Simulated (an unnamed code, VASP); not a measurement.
## Mg4Se in VASP and in the unnamed code

File INCAR:

```
SYSTEM = Mg4Se
PREC = Accurate ; ENCUT = 600
EDIFF = 1E-6 ; ISMEAR = 0
SIGMA = 0.1 ; LREAL = .FALSE.
LASPH = .TRUE. ; NELM = 80
ALGO = Normal ; ISIF = 3
LWAVE = .FALSE. ; LCHARG = .FALSE.
GGA = PE ; IBRION = 2
NSW = 90 ; EDIFFG = -0.04
```

File KPOINTS:

```
regular mesh
0
G
  6 6 2
  0 0 0
```

POSCAR

```
Mg4Se
1.0
    3.1396419500      0.0000000000      0.0000000000
   -1.5698209800      2.7190096900      0.0000000000
    0.0000000000      0.0000000000     10.0954602400
Mg Se
4 1
Direct
    0.3333333300      0.6666666700      0.8658552800
    0.3333333300      0.6666666700      0.3767953500
    0.6666666700      0.3333333300      0.1341447200
    0.6666666700      0.3333333300      0.6232046500
    0.0000000000      0.0000000000      0.0000000000
```

Input for the unnamed code:

```yaml
crystal:
  lattice:
    - [3.13964195, 0.0, 0.0]
    - [-1.56982098, 2.71900969, 0.0]
    - [0.0, 0.0, 10.09546024]
  atoms:
    - { symbol: Mg, position: [0.33333333, 0.66666667, 0.86585528] }
    - { symbol: Mg, position: [0.33333333, 0.66666667, 0.37679535] }
    - { symbol: Mg, position: [0.66666667, 0.33333333, 0.13414472] }
    - { symbol: Mg, position: [0.66666667, 0.33333333, 0.62320465] }
    - { symbol: Se, position: [0.0, 0.0, 0.0] }
basis:
  ecutwfc: 420
kpoints:
  mp_grid: { grid: [6, 6, 2] }
hamiltonian:
  xc: pbe
scf:
  occupations: { method: gaussian, width: 0.1 }
  lower_state_search: "off"
output:
  forces: true
  stress: true
  eigenvalues: true
relax:
  adjacent_minimum: "off"
  f_tol: 0.04
  max_steps: 70
  cell: { stress_tol: 0.4 }
```

Change from the starting cell: species swapped into the Co4H type (P-3m1, No. 164).

Alike in both runs: task relaxation of cell and atoms; functional PBE; k mesh 6 × 6 × 2; occupations gaussian, width 0.1 eV; no spin polarisation.

```csv
,VASP,unnamed code
version,VASP 6.6.1,unnamed code
potentials or method,"VASP PAW PBE potentials, release 64 (Mg, Se)","scalar-relativistic, plane waves, PAW"
plane-wave cutoff (eV),600,420
valence electrons in the cell,14,56
```

|  | VASP | unnamed code | unnamed code less VASP |
| --- | --- | --- | --- |
| gap on the k mesh at the Fermi level, each at its own relaxed structure (eV) | none | none | - |
| relaxed volume (Å³/atom) | 24.28 | 24.26 | -0.021 |
| relaxed cell length with the largest relative difference (Å) | 10.364 | 10.412 | +0.0481 |
| energy change over the relaxation (meV/atom) | -753 | -752 | +1.9 |

A gap of «none» marks a metal or a gap that the smearing closes. The two sets of potentials don't hold the same shells in valence.

Caveats: the k mesh is coarse (spacing up to 0.39 Å⁻¹), so the values aren't converged; the volume moved by over 15 % (VASP).

Run times:

- unnamed code: 29 s of wall time on 1 thread of an Arm Neoverse V2, started by `dft run input.yaml --threads 1 --pin off --max-ram 2560MiB --backend cpu --events-out ev --progress --plain --runs-dir out`.

Each time is that of a single run on a shared host, so it is rough. The unnamed code's time covers its whole relaxation, of 10 steps. The unnamed code was a development build. These times show the scale of the cost.
